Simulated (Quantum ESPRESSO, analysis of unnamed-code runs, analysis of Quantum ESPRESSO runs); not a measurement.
## As-H pair in CdTe: local vibrational mode against experiment (Quantum ESPRESSO)

How near does this set-up come to the measured local vibrational mode? Subject: As-H pair in CdTe. Set-up: PBE, GBRV 1.5 PBE, 32-site cell, PBE lattice, k: the single point 1/4 1/4 1/4, displacement 0.15 A. The model is a cell of 32 host atoms with As put on another atom's site and H put in between. The frequencies come from force constants among the defect atom and its neighbours, with the masses of the isotopes named.

Measured beforehand: As-H stretch, 1H: 2022 cm⁻¹, by infrared absorption (quoted in “Hydrogen in Compound Semiconductors”, 1993, E.E. Haller, quoting earlier work (1993)). The calculation is set beside it at the end.

Method: Quantum ESPRESSO plane-wave DFT, PBE, GBRV 1.5 PBE potentials; relaxation of all atoms of a defect supercell, in Quantum ESPRESSO 7.5.

**1. Starting point**

The cell holds 33 atoms: 16 Cd, 15 Te, 1 As and 1 H. Its edges and angles: a = 11.483 Å, b = 11.483 Å, c = 11.483 Å, α = 109.5°, β = 109.5°, γ = 109.5°. It derives from CdTe (space group F-43m). Nearest the centre at fractional (0.443, 0.693, 0.443): H33 at 0.67 Å, As28 at 0.92 Å, Cd7 at 2.65 Å, Cd12 at 3.14 Å, Cd16 at 3.15 Å, Cd9 at 3.16 Å, Te23 at 4.17 Å, Te19 at 4.17 Å.

The host's primitive cell comes from a first run (Quantum ESPRESSO plane-wave DFT, PBE, GBRV 1.5 PBE potentials; relaxation of cell and atoms of a defect-free cell): vectors of 4.688, 4.688 and 4.688 Å. That is 36.43 Å³ an atom, 7.1 % over the diffraction cell's volume. The supercell is built on it.

**2. Relaxation, charge 0**

Every later number rests on the structure around the defect, so the atoms are relaxed at the host's lattice first.

pw.in

```
&CONTROL
  calculation = 'relax'
  prefix = 'pwscf'
  outdir = './tmp'
  pseudo_dir = './pseudo'
  tprnfor = .true.
  disk_io = 'low'
  nstep = 70
  forc_conv_thr = 0.00039
  etot_conv_thr = 0.0001
/
&SYSTEM
  ibrav = 0
  nat = 33
  ntyp = 4
  ecutwfc = 45
  ecutrho = 360
  nbnd = 148
  occupations = 'smearing'
  smearing = 'fd'
  degauss = 0.00073499
  nosym = .true.
/
&ELECTRONS
  conv_thr = 3d-08
  electron_maxstep = 100
  mixing_beta = 0.5
/
&IONS
  ion_dynamics = 'bfgs'
/
ATOMIC_SPECIES
Cd   112.4140 cd_pbe_v1.uspp.F.UPF
Te   127.6000 te_pbe_v1.uspp.F.UPF
As    74.9216 as_pbe_v1.uspp.F.UPF
H      1.0080 h_pbe_v1.4.uspp.F.UPF
CELL_PARAMETERS angstrom
  -6.6299189394    6.6299189394   -6.6299189394
   6.6299189394    6.6299189394    6.6299189394
   6.6299189394   -6.6299189394   -6.6299189394
ATOMIC_POSITIONS crystal
Cd    -0.0014430646   -0.0015981682   -0.0019945376
Cd     0.0016257463    0.2519838268    0.7509739967
Cd     0.0013968976    0.5005886354    0.5019739981
Cd    -0.0013235088    0.7495537242    0.2480594080
Cd     0.2499408067   -0.0009374398    0.7511838394
Cd     0.2514859098    0.2518898387    0.5017515108
Cd     0.2118411718    0.4627926002    0.2111661787
Cd     0.2520122716    0.7516123741    0.0012928815
Cd     0.5010467726    0.0011988287    0.5021259693
Cd     0.4998989857    0.2481076445    0.2494407788
Cd     0.5014855017    0.4994886752   -0.0000805450
Cd     0.4980462314    0.7487584702    0.7482819953
Cd     0.7505815539   -0.0013668406    0.2503427890
Cd     0.7517042324    0.2497504627    0.0003496765
Cd     0.7500940399    0.4988438634    0.7483266081
Cd     0.7496473412    0.7492634259    0.4980024692
Te    -0.0015832053    0.0004452272    0.7495702133
Te     0.0004211463    0.2490854294    0.5011733660
Te    -0.0000985180    0.4985071991    0.2483857710
Te     0.0003087646    0.7501395476   -0.0015738141
Te     0.2484366813   -0.0020290724    0.4989470775
Te     0.2483852785    0.2479855685    0.2487886155
Te     0.2518873792    0.5015682702    0.0005934998
Te     0.2499785197    0.7502406035    0.7517984067
Te     0.5019229924    0.0017499199    0.2510996530
Te     0.4983847336    0.2487572454    0.0001082995
Te     0.5000979624    0.5011585168    0.7518090303
As     0.5234548957    0.7733616882    0.5236524225
Te     0.7504853845   -0.0006513943   -0.0015269729
Te     0.7495500563    0.2486482662    0.7507298001
Te     0.7518002799    0.5001272757    0.5000579450
Te     0.7482470294    0.7497385780    0.2485232561
H      0.3840805081    0.6358479244    0.3850182261
K_POINTS crystal
1
0.25 0.25 0.25 1.0
```

Run with:

```console
$ OMP_NUM_THREADS=1 mpirun -n 4 pw.x -in pw.in > pw.out
```

The log of the run:

```text
This program is part of the open-source Quantum ESPRESSO suite
     for quantum simulation of materials; please cite
         "P. Giannozzi et al., J. Phys.:Condens. Matter 21 395502 (2009);
         "P. Giannozzi et al., J. Phys.:Condens. Matter 29 465901 (2017);
         "P. Giannozzi et al., J. Chem. Phys. 152 154105 (2020);
          URL
     in publications or presentations arising from this work. More details at

     Subspace diagonalization in iterative solution of the eigenvalue problem:
     a serial algorithm will be used

     --------------------
     sticks:   dense  smooth     PW     G-vecs:    dense   smooth      PW
     Min        3177    1590    421               226720    80267   11028
     Max        3179    1591    422               226722    80269   11030
     Sum       12713    6363   1685               906883   321073   44115

     Using Slab Decomposition

     bravais-lattice index     =            0
     lattice parameter (alat)  =      21.7004  a.u.
     unit-cell volume          =    7866.4946 (a.u.)^3
     number of atoms/cell      =           33
     number of atomic types    =            4
     number of electrons       =       288.00
     number of Kohn-Sham states=          148
     kinetic-energy cutoff     =      45.0000  Ry
     charge density cutoff     =     360.0000  Ry
     scf convergence threshold =      3.0E-08
     mixing beta               =       0.5000
     number of iterations used =            8  plain     mixing
     energy convergence thresh.=      1.0E-04
     force convergence thresh. =      3.9E-04
     Exchange-correlation=  SLA  PW   PBX  PBC
                           (   1   4   3   4   0   0   0)
     nstep                     =           70

     celldm(1)=  21.700399  celldm(2)=   0.000000  celldm(3)=   0.000000
     celldm(4)=   0.000000  celldm(5)=   0.000000  celldm(6)=   0.000000

     crystal axes: (cart. coord. in units of alat)
               a(1) = (  -0.577350   0.577350  -0.577350 )
               a(2) = (   0.577350   0.577350   0.577350 )
               a(3) = (   0.577350  -0.577350  -0.577350 )

     reciprocal axes: (cart. coord. in units 2 pi/alat)
               b(1) = (  0.000000  0.866025 -0.866025 )
               b(2) = (  0.866025  0.866025 -0.000000 )
               b(3) = (  0.866025  0.000000 -0.866025 )

     PseudoPot. # 1 for Cd read from file:
     cd_pbe_v1.uspp.F.UPF
     Pseudo is Ultrasoft + core correction, Zval = 12.0
     Generated by new atomic code, or converted to UPF format
     Using radial grid of  889 points,  6 beta functions with:
                l(1) =   0
                l(2) =   0
                l(3) =   1
                l(4) =   1
                l(5) =   2
                l(6) =   2
     Q(r) pseudized with  6 coefficients,  rinner =    1.000   1.000   1.000
                                                       1.000   1.000

     PseudoPot. # 2 for Te read from file:
     te_pbe_v1.uspp.F.UPF
     Pseudo is Ultrasoft + core correction, Zval =  6.0
     Generated by new atomic code, or converted to UPF format
     Using radial grid of  891 points,  5 beta functions with:
                l(1) =   0
                l(2) =   0
                l(3) =   1
                l(4) =   1
                l(5) =   2
     Q(r) pseudized with  6 coefficients,  rinner =    1.800   1.800   1.800
                                                       1.800   1.800

     PseudoPot. # 3 for As read from file:
     as_pbe_v1.uspp.F.UPF
     Pseudo is Ultrasoft + core correction, Zval =  5.0
     Generated by new atomic code, or converted to UPF format
     Using radial grid of  875 points,  6 beta functions with:
                l(1) =   0
                l(2) =   0
                l(3) =   1
                l(4) =   1
                l(5) =   2
                l(6) =   2
     Q(r) pseudized with  8 coefficients,  rinner =    1.300   1.300   1.300
                                                       1.300   1.300

     PseudoPot. # 4 for H  read from file:
     h_pbe_v1.4.uspp.F.UPF
     Pseudo is Ultrasoft, Zval =  1.0
     Generated by new atomic code, or converted to UPF format
     Using radial grid of  615 points,  2 beta functions with:
                l(1) =   0
                l(2) =   0
     Q(r) pseudized with  8 coefficients,  rinner =    0.700

     atomic species   valence    mass     pseudopotential
     Cd               12.00   112.41400     Cd( 1.00)
     Te                6.00   127.60000     Te( 1.00)
     As                5.00    74.92160     As( 1.00)
     H                 1.00     1.00800     H ( 1.00)

     No symmetry found

   Cartesian axes

     site n.     atom                  positions (alat units)
         1        Cd     tau(   1) = (  -0.0012411  -0.0006043   0.0010620  )
         2        Cd     tau(   2) = (   0.5781193  -0.2871535  -0.2890307  )
         3        Cd     tau(   3) = (   0.5780233   0.0000067  -0.0016063  )
         4        Cd     tau(   4) = (   0.5767363   0.2887738   0.2903020  )
         5        Cd     tau(   5) = (   0.2888516  -0.2899340  -0.5785408  )
         6        Cd     tau(   6) = (   0.2899196   0.0009378  -0.2894532  )
         7        Cd     tau(   7) = (   0.2668037   0.2675831   0.0229700  )
         8        Cd     tau(   8) = (   0.2891907   0.5786965   0.2876978  )
         9        Cd     tau(   9) = (   0.0013152   0.0000691  -0.5784899  )
        10        Cd     tau(  10) = (  -0.0013571   0.2878471  -0.2893865  )
        11        Cd     tau(  11) = (  -0.0011994   0.5779592  -0.0011064  )
        12        Cd     tau(  12) = (   0.5767696   0.2878222  -0.2872720  )
        13        Cd     tau(  13) = (  -0.2896021   0.2880238  -0.5786731  )
        14        Cd     tau(  14) = (  -0.2896013   0.5779883  -0.2900050  )
        15        Cd     tau(  15) = (   0.2869872   0.2890281  -0.5771059  )
        16        Cd     tau(  16) = (   0.2873002   0.5778747  -0.2877435  )
        17        Te     tau(  17) = (   0.4339357  -0.4334216  -0.4315934  )
        18        Te     tau(  18) = (   0.4329190  -0.1452999  -0.1457862  )
        19        Te     tau(  19) = (   0.4312757   0.1443508   0.1444646  )
        20        Te     tau(  20) = (   0.4320064   0.4341802   0.4338236  )
        21        Te     tau(  21) = (   0.1434608  -0.1458037  -0.4326737  )
        22        Te     tau(  22) = (   0.1434074   0.1429417  -0.1438689  )
        23        Te     tau(  23) = (   0.1444960   0.4346652   0.1438107  )
        24        Te     tau(  24) = (   0.7228775   0.1434258  -0.1452246  )
[...]
atom   10 type  1   force =     0.00011942   -0.00013630    0.00000364
     atom   11 type  1   force =     0.00012700   -0.00007108    0.00013977
     atom   12 type  1   force =    -0.00010689    0.00012958    0.00011500
     atom   13 type  1   force =    -0.00013249   -0.00002345    0.00026410
     atom   14 type  1   force =     0.00023922    0.00008588   -0.00004738
     atom   15 type  1   force =    -0.00009611   -0.00023142    0.00000242
     atom   16 type  1   force =     0.00017983   -0.00010959    0.00002222
[...]
Total force =     0.001497     Total SCF correction =     0.000027
     Energy error            =      6.6E-06 Ry
     Gradient error          =      4.2E-04 Ry/Bohr

     number of scf cycles    =  23
     number of bfgs steps    =  22

     energy             old  =   -2275.4526439280 Ry
     energy             new  =   -2275.4526504848 Ry

     CASE: energy            _new < energy            _old

     new trust radius        =       0.0020463458 bohr
     new conv_thr            =       0.0000000003 Ry

ATOMIC_POSITIONS (crystal)
Cd              -0.0024072417       -0.0028516759       -0.0026604910
Cd              -0.0020760224        0.2478523689        0.7476361548
Cd               0.0008550756        0.5001847899        0.5049094216
Cd               0.0007605534        0.7546159135        0.2500022727
Cd               0.2474779236       -0.0030002314        0.7471398187
Cd               0.2504688084        0.2503909384        0.5048539841
Cd               0.2036343919        0.4531550849        0.2033317899
Cd               0.2509579394        0.7550763035        0.0011178105
Cd               0.5018590761       -0.0090714400        0.5019838380
Cd               0.5049498621        0.2504469658        0.2501742082
Cd               0.5050549001        0.4998431300        0.0003481540
Cd               0.5013775163        0.7511865064        0.7406914511
Cd               0.7476562770       -0.0027617604        0.2479087142
Cd               0.7477183079        0.2475406028       -0.0020553887
Cd               0.7476761571        0.4977541207        0.7471768234
Cd               0.7404163336        0.7511142458        0.5009544857
[...]
NEW-OLD atomic charge density approx. for the potential

     negative rho (up, down):  3.539E-01 0.000E+00

     Self-consistent Calculation

     iteration #  1     ecut=    45.00 Ry     beta= 0.50
     Davidson diagonalization with overlap
     ethr =  1.00E-06,  avg # of iterations =  2.0

     Threshold (ethr) on eigenvalues was too large:
     Diagonalizing with lowered threshold

     Davidson diagonalization with overlap
     ethr =  3.18E-09,  avg # of iterations =  7.0

     negative rho (up, down):  3.539E-01 0.000E+00

     total energy              =   -2275.45265479 Ry
     estimated scf accuracy    <       0.00000107 Ry

     iteration #  2     ecut=    45.00 Ry     beta= 0.50
     Davidson diagonalization with overlap
     ethr =  3.71E-10,  avg # of iterations =  5.0

     negative rho (up, down):  3.539E-01 0.000E+00

     total energy              =   -2275.45265566 Ry
     estimated scf accuracy    <       0.00000028 Ry

     iteration #  3     ecut=    45.00 Ry     beta= 0.50
     Davidson diagonalization with overlap
     ethr =  9.58E-11,  avg # of iterations =  2.0

     negative rho (up, down):  3.539E-01 0.000E+00

     total energy              =   -2275.45265569 Ry
     estimated scf accuracy    <       0.00000005 Ry

     iteration #  4     ecut=    45.00 Ry     beta= 0.50
     Davidson diagonalization with overlap
     ethr =  1.79E-11,  avg # of iterations =  3.0

     negative rho (up, down):  3.539E-01 0.000E+00

     total energy              =   -2275.45265571 Ry
     estimated scf accuracy    <          6.3E-09 Ry

     iteration #  5     ecut=    45.00 Ry     beta= 0.50
     Davidson diagonalization with overlap
     ethr =  2.19E-12,  avg # of iterations =  6.0

     negative rho (up, down):  3.539E-01 0.000E+00

     total energy              =   -2275.45265571 Ry
     estimated scf accuracy    <          3.9E-09 Ry

     iteration #  6     ecut=    45.00 Ry     beta= 0.50
     Davidson diagonalization with overlap
     ethr =  1.36E-12,  avg # of iterations =  2.0

     negative rho (up, down):  3.539E-01 0.000E+00

     total energy              =   -2275.45265571 Ry
     estimated scf accuracy    <          5.4E-10 Ry

     iteration #  7     ecut=    45.00 Ry     beta= 0.50
     Davidson diagonalization with overlap
     ethr =  1.88E-13,  avg # of iterations =  5.0

     negative rho (up, down):  3.539E-01 0.000E+00

     End of self-consistent calculation

          k = 0.4330 0.4330-0.4330 ( 40140 PWs)   bands (ev):

[...]
-3.3756  -3.3700  -3.3690  -3.3573  -3.2280  -3.2277  -3.1714  -3.1595
    -3.1593  -3.1331  -3.1261  -3.1258  -3.1126  -3.1122  -3.1116  -3.0738
    -0.0266   0.4504   0.5243   0.5249   0.5268   0.5379   0.5388   0.5513
     0.5525   0.5783   0.6615   0.6627   1.4286   1.7379   1.8017   1.8018
     1.9567   2.3956   2.3958   2.4492   2.4860   2.4885   2.4889   2.4915
     2.5040   2.5044   2.6265   2.6269   2.8625   3.0674   3.0677   3.1109
     3.1187   3.1190   3.1203   3.1443   3.1448   3.1500   3.3038   3.3042
     3.7920   3.9319   3.9323   3.9693   3.9697   3.9703   4.0975   4.0982
     6.0404   6.1640   6.2228   6.2228

     the Fermi energy is     4.7241 ev

!    total energy              =   -2275.45265571 Ry
     estimated scf accuracy    <          4.7E-11 Ry
     smearing contrib. (-TS)   =       0.00000000 Ry
     internal energy E=F+TS    =   -2275.45265571 Ry

     The total energy is F=E-TS. E is the sum of the following terms:
     one-electron contribution =    -791.40251427 Ry
     hartree contribution      =     589.93631479 Ry
     xc contribution           =    -878.69883956 Ry
     ewald contribution        =   -1195.28761667 Ry

     convergence has been achieved in   7 iterations

     negative rho (up, down):  3.539E-01 0.000E+00

     Forces acting on atoms (cartesian axes, Ry/au):

[...]
atom   26 type  2   force =     0.00001837    0.00012997    0.00000274
     atom   27 type  2   force =     0.00011839   -0.00015037   -0.00003971
     atom   28 type  3   force =    -0.00006955   -0.00005617    0.00012446
     atom   29 type  2   force =     0.00012598   -0.00011610   -0.00011226
     atom   30 type  2   force =     0.00002047    0.00012946    0.00017430
     atom   31 type  2   force =    -0.00019826    0.00006621    0.00004311
     atom   32 type  2   force =    -0.00021485    0.00002475   -0.00019492
     atom   33 type  4   force =    -0.00016880   -0.00015020    0.00003705

     Total force =     0.001206     Total SCF correction =     0.000026
     Energy error            =      5.2E-06 Ry
     Gradient error          =      2.8E-04 Ry/Bohr

     bfgs converged in  24 scf cycles and  23 bfgs steps
     (criteria: energy <  1.0E-04 Ry, force <  3.9E-04 Ry/Bohr)

     End of BFGS Geometry Optimization

     Final energy             =   -2275.4526557088 Ry

     File ./tmp/pwscf.bfgs deleted, as requested
Begin final coordinates

ATOMIC_POSITIONS (crystal)
[...]
Te               0.4982029531        0.2473946170       -0.0023419712
Te               0.5002378611        0.5022482602        0.7499369099
As               0.5328116895        0.7826836380        0.5328430661
Te               0.7498565857       -0.0004747604        0.0002691029
Te               0.7501578993        0.2504940213        0.7502001218
Te               0.7502644605        0.5023769293        0.4998344273
Te               0.7501755225        0.7497226736        0.2521809084
H                0.3968965916        0.6476342855        0.3971572720
End final coordinates

=------------------------------------------------------------------------------=
   JOB DONE.
=------------------------------------------------------------------------------=
```

Run time: 48 min. Hardware: 4 MPI ranks of Arm Neoverse V1, shared host; peak memory 4 GiB.

The steps of the relaxation (22 of 24):

```csv
step,energy less that of the first step (eV)
0,0.0000
1,-0.0451
2,-0.0873
3,-0.1383
4,-0.1901
5,-0.2159
7,-0.2230
8,-0.2275
9,-0.2324
10,-0.2361
11,-0.2366
12,-0.2370
13,-0.2375
14,-0.2380
15,-0.2381
16,-0.2383
18,-0.2388
19,-0.2391
20,-0.2393
21,-0.2393
22,-0.2394
23,-0.2395
```

The atoms that moved most (Å):

```csv
atom,dx,dy,dz,length
H33,0.074,0.083,-0.087,0.141
Cd16,0.093,-0.069,0.054,0.127
Cd9,-0.074,-0.062,-0.073,0.121
Cd12,-0.056,0.089,0.044,0.114
As28,0.061,0.063,-0.061,0.107
Cd7,-0.061,-0.066,0.042,0.100
Te19,0.065,-0.036,0.032,0.081
Te22,-0.030,-0.023,-0.055,0.067
```

Final coordinates:

```
CELL_PARAMETERS angstrom
-6.62992 6.62992 -6.62992
6.62992 6.62992 6.62992
6.62992 -6.62992 -6.62992
ATOMIC_POSITIONS crystal
Cd 0.99759 0.99715 0.99734
Cd 0.99792 0.24785 0.74764
Cd 0.00086 0.50018 0.50491
Cd 0.00076 0.75462 0.25000
Cd 0.24748 0.99700 0.74714
Cd 0.25047 0.25039 0.50485
Cd 0.20363 0.45316 0.20333
Cd 0.25096 0.75508 0.00112
Cd 0.50186 0.99093 0.50198
Cd 0.50495 0.25045 0.25017
Cd 0.50505 0.49984 0.00035
Cd 0.50138 0.75119 0.74069
Cd 0.74766 0.99724 0.24791
Cd 0.74772 0.24754 0.99794
Cd 0.74768 0.49775 0.74718
Cd 0.74042 0.75111 0.50095
Te 0.00005 0.99960 0.74947
Te 0.99816 0.24780 0.49839
Te 0.99478 0.50071 0.25087
Te 0.99822 0.74818 0.99775
Te 0.25247 0.99977 0.49991
Te 0.25081 0.24400 0.25064
Te 0.25125 0.50079 0.99453
Te 0.25256 0.74992 0.75027
Te 0.50052 0.00026 0.25293
Te 0.49820 0.24739 0.99766
Te 0.50024 0.50225 0.74994
As 0.53281 0.78268 0.53284
Te 0.74986 0.99953 0.00027
Te 0.75016 0.25049 0.75020
Te 0.75026 0.50238 0.49983
Te 0.75018 0.74972 0.25218
H 0.39690 0.64763 0.39716
```

Neighbours of the ideal centre at the end:

```csv
atom,distance (Å)
H33,0.525
As28,1.031
Cd7,2.751
Cd16,3.037
Cd9,3.038
Cd12,3.039
Te19,4.224
Te23,4.226
Te22,4.231
```

Neighbours of the added atoms: H33: As28 1.56, Cd7 2.23, Cd9 3.34 Å.

[end of part 1 of 2]

[Logs are printed without paths, hosts, clocks, repeated set-up lines and the standing remarks that a program may print on its own settings, such as how far it seeks lower states.]

[Hosts, paths, dates, database ids (printed as entryN), source tags and the programs' standing remarks are cut or masked in the printed files.]

[For some hosts the program warned that the k-mesh of the response run may be too coarse for force constants and the static dielectric constant; such warnings are not shown here.]
